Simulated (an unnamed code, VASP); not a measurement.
**One calculation of BP, two programs**

The input POSCAR:

```
BP
1.0
   -0.0623030705      2.2060126019      2.2060126019
    2.2060126019     -0.0623030705      2.2060126019
    2.2060126019      2.2060126019     -0.0623030705
B P
1 1
Direct
   -0.0014129916     -0.0014129916     -0.0014129916
    0.2514129916      0.2514129916      0.2514129916
```

File INCAR.step1:

```
SYSTEM = BP
ALGO = Normal ; EDIFF = 1E-4
ENCUT = 520 ; GGA = PE
ISMEAR = 0 ; LASPH = .True.
LCHARG = .False. ; LREAL = .False.
LWAVE = .True. ; NBANDS = 11
NELM = 100 ; PREC = Accurate
SIGMA = 0.01
```

INCAR.step2

```
SYSTEM = BP
ALGO = Normal ; EDIFF = 1E-6
ENCUT = 520 ; ISIF = 2
ISMEAR = 0 ; ISTART = 1
LASPH = .True. ; LCHARG = .False.
LMIXTAU = .True. ; LREAL = .False.
LWAVE = .False. ; METAGGA = R2SCAN
NBANDS = 11 ; NELM = 100
PREC = Accurate ; SIGMA = 0.01
```

Contents of KPOINTS:

```
k-points
0
Gamma
  10 10 10
  0 0 0
```

Input for the unnamed code:

```yaml
crystal:
  lattice:
    - [-0.0623030705, 2.2060126019, 2.2060126019]
    - [2.2060126019, -0.0623030705, 2.2060126019]
    - [2.2060126019, 2.2060126019, -0.0623030705]
  atoms:
    - { symbol: B, position: [-0.0014129916, -0.0014129916, -0.0014129916] }
    - { symbol: P, position: [0.2514129916, 0.2514129916, 0.2514129916] }
kpoints:
  mp_grid: { grid: [10, 10, 10] }
  band_path:
    path:
      - [0.0, 0.0, 0.0]
      - [-0.5, -0.5, 0.0]
      - [-0.375, -0.375, 0.25]
      - [-0.375, 0.0, 0.375]
      - [0.0, 0.0, 0.5]
      - [-0.5, -0.25, 0.25]
      - [0.0, 0.4, 0.4]
    npoints: 1
hamiltonian:
  xc: r2scan
scf:
  occupations: { method: fixed }
  n_extra_bands: 4
output:
  forces: true
  stress: true
  eigenvalues: true
```

Change from the starting cell: shear_111 strain -4.1%.

Alike in both runs: task single point; functional r2SCAN; k mesh 10 × 10 × 10; no spin polarisation.

```csv
,VASP,unnamed code
version,VASP 6.6.1,unnamed code
potentials or method,"VASP PAW PBE potentials, release 64 (B, P)","plane waves, PAW"
plane-wave cutoff (eV),520,500
occupations,"gaussian, width 0.01 eV",fixed
valence electrons in the cell,8,8
```

|  | VASP | unnamed code | unnamed code less VASP |
| --- | --- | --- | --- |
| gap on the k mesh at the Fermi level (eV) | 1.01 | 0.98 | -0.027 |
| pressure (GPa) | 7.3 | 7.9 | +0.55 |
| largest component of the traceless stress (GPa) | 5.97 | 5.96 | -0.012 |
| rms of the force components (eV/Å) | 0.001 | 0.004 | +0.0036 |

Atom by atom the forces differ by 0.004 eV/Å (rms over components).

Caveats: the PAW data sets were made with another functional, which shifts forces and pressure a little (VASP). A k mesh can miss the band edges.
